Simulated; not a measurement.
The calculation used DFT PBE, scalar-relativistic, plane waves, PAW, and for the lanthanide a 4f-in-core norm-conserving potential. Cutoff 690 eV, Γ-centred meshes of about 0.25 Å⁻¹ or finer for metals and 0.3 Å⁻¹ for insulators (2π included), Gaussian smearing. No spin polarisation. Cell and atoms relax within the symmetry of the start, first on a coarse mesh.

One candidate of a structure search for Tm₂Te₃ was built on the sites of a database cell of Ni3Se2 (R32), with a guessed size:

```
Tm Te
1.0
     3.63209    2.09699    2.91526
    -3.63209    2.09699    2.91526
     0.00000   -4.19397    2.91526
Tm Te
2 3
Cartesian
  0.0000 0.0000 2.1864
  0.0000 0.0000 6.5593
  0.9080 -1.5727 4.3729
  0.9080 1.5727 4.3729
  -1.8160 0.0000 4.3729
```

Question: What does it relax into?

Answer: It goes from R32 at 26.6 Å³/atom to R32 at 35.3 Å³/atom. Conventional cell: a = 7.346 Å, c = 11.345 Å. Tm has 6 Te at 3.06–3.07 Å; Te has 4 Tm at 3.06–3.07 Å.

```cif
data_structure
_symmetry_space_group_name_H-M 'R32:H'
_symmetry_Int_Tables_number 155
_cell_length_a 7.3456
_cell_length_b 7.3456
_cell_length_c 11.3452
_cell_angle_alpha 90.000
_cell_angle_beta 90.000
_cell_angle_gamma 120.000
_cell_volume 530.15
loop_
_atom_site_label
_atom_site_type_symbol
_atom_site_symmetry_multiplicity
_atom_site_Wyckoff_symbol
_atom_site_fract_x
_atom_site_fract_y
_atom_site_fract_z
_atom_site_occupancy
Tm1 Tm 6 c 0.33333 0.66667 0.98307 1
Te1 Te 9 e 0.33333 0.35958 0.16667 1
```

Question: Compare it with the best structure found for Tm₂Te₃ at this level.

Answer: It lies 139 meV/atom above the lowest cell, which is no proven ground state. That cell is of the tetradymite type. Space group R-3m (No. 166), trigonal, a = 4.328 Å, c = 33.034 Å. Tm has 3 Te at 2.95 Å and 3 Te at 3.20 Å; Te on a site of symmetry 3m is surrounded by 3 Tm at 2.95 Å; Te on a site of symmetry -3m has 6 Tm at 3.20 Å. Counting Te atoms around Tm (those within 1.25 times the shortest such distance or 1.15 times the sum of covalent radii, 1.27 where that leaves under three), the guess's end and the lowest cell both have Tm 6. The lowest cell has 35.7 Å³/atom and a gap of 1.08 eV on its mesh, against a gap of 0.95 eV for the guess's end.

Weakly bound directions are ill-defined at this level, which has no dispersion term (R-3m), and this can change margins and order among such cells. Spin–orbit coupling, which can matter for Te, is left out. Kohn–Sham gaps at this level usually fall short of measured ones. The missing spin–orbit coupling can work the other way here. The guess's end is held by its symmetry and can be a saddle point. Some types were kept out of the candidates beforehand, so the set may lack a known form.

The lanthanide is trivalent by construction, without f bands, f moments or other valences.

Run times: 3 of the runs behind this (PBE cell relaxation; inputs of 5 atoms) took 80 s to 3.2 min of wall time each, on one thread of Arm Neoverse V2. Launch command: `dft run input.yaml --threads 1 --pin off --max-ram 2816MiB --backend cpu --events-out ev --progress --plain --runs-dir out`. The hosts were shared with other jobs. The program was a development build.
